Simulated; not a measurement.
**AuCu3-type ThPb3**

Level of theory: DFT, PBE with spin–orbit coupling, two-component spinors; plane waves to 420 eV with PAW datasets, 8×8×8 k-mesh, Gaussian smearing of 0.05 eV; PAW files: the program's generated set soft_2.

```yaml
crystal:
  lattice:
    - [4.91689, 0.00000, 0.00000]
    - [0.00000, 4.91689, 0.00000]
    - [0.00000, 0.00000, 4.91689]
  atoms:
    - { symbol: Th, position: [0.00000, 0.00000, 0.00000] }
    - { symbol: Pb, position: [0.00000, 0.50000, 0.50000] }
    - { symbol: Pb, position: [0.50000, 0.50000, 0.00000] }
    - { symbol: Pb, position: [0.50000, 0.00000, 0.50000] }
```

The start was a prototype's sites filled with these elements; the Crystallography Open Database holds the compound in this structure.

The run above is the reference. The same cell was run again with other input settings; several of them aren't fit for production, so the rows show the settings' effect and aren't properties of the material.

| keys changed | outcome | ΔE (meV/atom) | P (GPa) | gap on the mesh (eV) | cell moment (μB) | largest force component (eV/Å) | SCF iterations | rough core-seconds | new warnings |
| --- | --- | --- | --- | --- | --- | --- | --- | --- | --- |
| none (reference) | converged | 0.0 | 0.0 | metal | 0.00 (no moment typed) | 0.000 | – | – | – |
| basis.ecutwfc: 420 → "400 eV"; scf.n_extra_bands: 32 | converged | 0.3 | 0.0 | metal | 0.00 (no moment typed) | 0.000 | 10 | 60 | cutoff below recommended |
| scf.occupations.width: 0.05 → null; scf.occupations.method: "gaussian" → "tetrahedron"; hamiltonian.xc: "pbe" → "lda"; scf.convergence.dr2_threshold: 1e-09 | converged | – | -4.8 | metal | 0.00 (no moment typed) | 0.000 | 11 | 70 | band table not solved further; stress scf threshold loose; tetrahedron derivatives may miss energy slope |
| scf.eigensolver.kind: "davidson"; scf.occupations.width: 0.05 → null; scf.occupations.method: "gaussian" → "tetrahedron"; hamiltonian.hubbard: {"sites": [{"species": "Th", "l": "f", "u_eff": 6.0}], "double_counting": "fll"} | converged | – | 2.3 | metal | 0.00 (no moment typed) | 0.000 | 9 | 160 | band table not solved further; filled band counts differ across k points; tetrahedron derivatives may miss energy slope |
| scf.occupations.width: 0.05 → 0.2 | converged | -0.4 | 0.0 | metal | 0.00 (no moment typed) | 0.000 | 10 | 60 | – |
| scf.lower_state_search: "standard" | converged | 0.0 | 0.0 | metal | 0.00 (no moment typed) | 0.000 | 10 | 60 | – |
| basis.xc_grid: 3 | converged | 0.0 | 0.0 | metal | 0.00 (no moment typed) | 0.000 | 10 | 60 | – |

ΔE is the energy with the smearing extrapolated to zero. It is left out where the change alters the Hamiltonian or the spin treatment. The varied runs start from atomic densities (corrected by the program's trained start where that serves), with the default search for lower states unless a row changes it.

Question: What happens with these changes: scf.algorithm: "density_mixing"; hamiltonian.hubbard: {"sites": [{"species": "Th", "l": "f", "u_eff": 8.0}], "double_counting": "fll"}?

Answer: outcome converged, P (GPa) 2.8, gap on the mesh (eV) metal, cell moment (μB) 0.00 (no moment typed), largest force component (eV/Å) 0.000, SCF iterations 8, rough core-seconds 90, new warnings filled band counts differ across k points.

2 further runs (cut off, refused for memory, with changed atoms or starts, or in doubt) are left out. The relaxed cell is 4 % larger in volume than the cell of this structure in the Crystallography Open Database (28.68 Å³/atom, 1983).

Hardware for the timed runs behind this: 4 threads of Arm Neoverse V2. The hosts were shared with other jobs. The program was a development build.
